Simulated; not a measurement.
## A series in volume ratio on LaZn3

Plane-wave density functional theory, PAW datasets, Gaussian smearing 0.05 eV: equation of state, the given cell scaled in volume with shape and atoms relaxed at each volume. The results are calculated, by an electronic-structure code.

The cell before it is scaled or strained (space group Pm-3m, No. 221):
```
LaZn3
1.0
      4.3809     0.0000     0.0000
      0.0000     4.3809     0.0000
      0.0000     0.0000     4.3809
La Zn
1 3
Direct
  0.00000 0.00000 0.00000
  0.00000 0.50000 0.50000
  0.50000 0.50000 0.00000
  0.50000 0.00000 0.50000
```

Settings of every row: paw set soft_2; functional PBEsol; spin treatment none; moment partition spheres; spin axis none; wave cutoff 420 eV; k mesh 8x8x8; symmetry use detected.

Atom hubbard u: 0 on all atoms.

Limits: the cell comes from a prototype or a list of computed structures and needn't be the stable phase.

```
row  volume ratio  V (Å³/atom)  pressure (GPa)  energy above given cell (meV per atom)
  1          0.96       20.179            2.59                                    6.66
  2          0.98       20.599           1.233                                    1.61
  3             1        21.02               ?                                       ?
  4          1.02        21.44          -1.104                                    1.48
  5          1.04        21.86          -2.097                                    5.71
```

Question: what pressure should row 3 give?

Worked fit of pressure. Take u = (V_r/V)^(2/3) − 1 with V_r = 21.02 Å³ an atom, which is twice the finite (Eulerian) strain; such expansions in the strain, on which the Birch-Murnaghan equation of state is built, carry the rest volume and the bulk modulus. The shown rows have u = 0.0276, 0.01358, -0.0131, -0.02578. Least squares give pressure = 0.0025 + 87.405 × u + 230.5 × u² GPa; a straight line predicts inner rows, each left out in turn, worse (root mean square 0.095 against 0.0026 GPa). The rows lie off it by 0.000, 0.001, -0.001, 0.001. The pressure vanishes at u = -0.0000, or V = 21.02 Å³ an atom, and there the bulk modulus with shape and atoms relaxed is B = −V dP/dV = (2/3)(1 + u) dP/du = 58.3 GPa. The withheld row has u = 0, so the fit gives 0.0025 + 87.405 × (0) + 230.5 × (0)² = 0.003 GPa.

The calculation gave 0.002 GPa. The fit lies 0.001 GPa (50 % of the value, 0.021 % of the column's range) above it, one unit of the last digit.

The other values of row 3: energy above given cell 0 meV per atom.

Time and hardware: 5 of the runs behind this (PBEsol single point; inputs of 4 atoms) took 3.3 to 14 s of wall time each (median 3.4 s), on 4 threads of Arm Neoverse N1. Launch command: `dft run input.yaml --threads 4 --pin off --max-ram 4096MiB --backend cpu --events-out ev --progress --plain --runs-dir out`. The hosts were shared, and the program was a development build.
